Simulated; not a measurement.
Computed with an electronic-structure code, DFT PBE, scalar-relativistic, plane waves, PAW. All cells share a 420 eV cutoff and Γ-centred k meshes spaced at most about 0.3 Å⁻¹ (about 0.25 or finer for metals, 2π included). No spin polarisation.

Temperature and zero-point effects are left out.

Two forms of La₂P₆Ru were relaxed alike.

A.

```cif
data_structure
_symmetry_space_group_name_H-M 'I4/mmm'
_symmetry_Int_Tables_number 139
_cell_length_a 6.6372
_cell_length_b 6.6372
_cell_length_c 7.5006
_cell_angle_alpha 90.000
_cell_angle_beta 90.000
_cell_angle_gamma 90.000
_cell_volume 330.41
loop_
_atom_site_label
_atom_site_type_symbol
_atom_site_symmetry_multiplicity
_atom_site_Wyckoff_symbol
_atom_site_fract_x
_atom_site_fract_y
_atom_site_fract_z
_atom_site_occupancy
La1 La 4 d 0.00000 0.50000 0.25000 1
P1 P 8 h 0.23695 0.23695 0.50000 1
P2 P 4 e 0.00000 0.00000 0.67875 1
Ru1 Ru 2 a 0.00000 0.00000 0.00000 1
```

B.

```cif
data_structure
_symmetry_space_group_name_H-M 'Fm-3m'
_symmetry_Int_Tables_number 225
_cell_length_a 8.7326
_cell_length_b 8.7326
_cell_length_c 8.7326
_cell_angle_alpha 90.000
_cell_angle_beta 90.000
_cell_angle_gamma 90.000
_cell_volume 665.93
loop_
_atom_site_label
_atom_site_type_symbol
_atom_site_symmetry_multiplicity
_atom_site_Wyckoff_symbol
_atom_site_fract_x
_atom_site_fract_y
_atom_site_fract_z
_atom_site_occupancy
La1 La 8 c 0.25000 0.75000 0.75000 1
P1 P 24 e 0.72381 0.00000 0.00000 1
Ru1 Ru 4 a 0.00000 0.00000 0.00000 1
```

Question: Which is lower in energy, and by how much?

Answer: A is lower, by 62 meV/atom. A has space group I4/mmm (No. 139), 18.4 Å³/atom and no gap on its mesh; B has space group Fm-3m (No. 225), 18.5 Å³/atom and no gap. Counting P atoms around La and Ru (those within 1.25 times the shortest such distance or 1.15 times the sum of covalent radii, 1.27 where that leaves under three; a plus sign parts nearer from farther groups), A has La 8+4, Ru 6 and B has La 12, Ru 6. Both come from invented guesses.

Cells relaxed within their symmetry can be saddle points.
